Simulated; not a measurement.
Theory: DFT PBE, scalar-relativistic, plane waves, PAW, and for the lanthanide a 4f-in-core norm-conserving potential. Settings: cutoff 630 eV, Γ-centred meshes spaced at most about 0.3 Å⁻¹, and about 0.25 Å⁻¹ or finer for metals (2π included), Gaussian smearing. No spin polarisation.

All energies are static (0 K, no zero-point motion).

Problem. Order these relaxed structures of DyPdBr3 by energy, lowest first, with the energy over the lowest of them.
A.

```xyz
5
Lattice="5.5383 0.0000 0.0000 0.0000 5.5383 0.0000 0.0000 0.0000 5.5383" Properties=species:S:1:pos:R:3 pbc="T T T"
Dy    2.7692    2.7692    2.7692
Pd    0.0000    0.0000    0.0000
Br    0.0000    2.7692    2.7692
Br    2.7692    0.0000    2.7692
Br    2.7692    2.7692    0.0000
```

B.

```xyz
5
Lattice="5.5744 0.0000 0.0000 0.0000 5.5744 0.0000 0.0000 0.0000 5.5654" Properties=species:S:1:pos:R:3 pbc="T T T"
Dy    0.0000    0.0000    2.7827
Pd    2.7872    2.7872    2.7827
Br    0.0000    2.7872    2.7827
Br    2.7872    0.0000    2.7827
Br    0.0000    0.0000    0.0000
```

Solution. B (0 meV/atom), A (213 meV/atom). Forms: B P4/mmm; A cubic perovskite type, Pm-3m. Counting Br atoms around Dy and Pd (those within 1.25 times the shortest such distance or 1.15 times the sum of covalent radii, 1.27 where that leaves under three; the shortest distance is added where it exceeds 1.18 times the sum of covalent radii): B has Dy 6, Pd 4; A has Dy 6, Pd 12 from 3.9 Å. Both come from invented guesses.

A magnetic state wasn't ruled out in cells without spin, among them P4/mmm, Pm-3m. Cells relaxed within their symmetry can be saddle points. Some types were kept out of the candidates beforehand, so the set may lack a known form.

The lanthanide is trivalent by construction, without f bands, f moments or other valences.
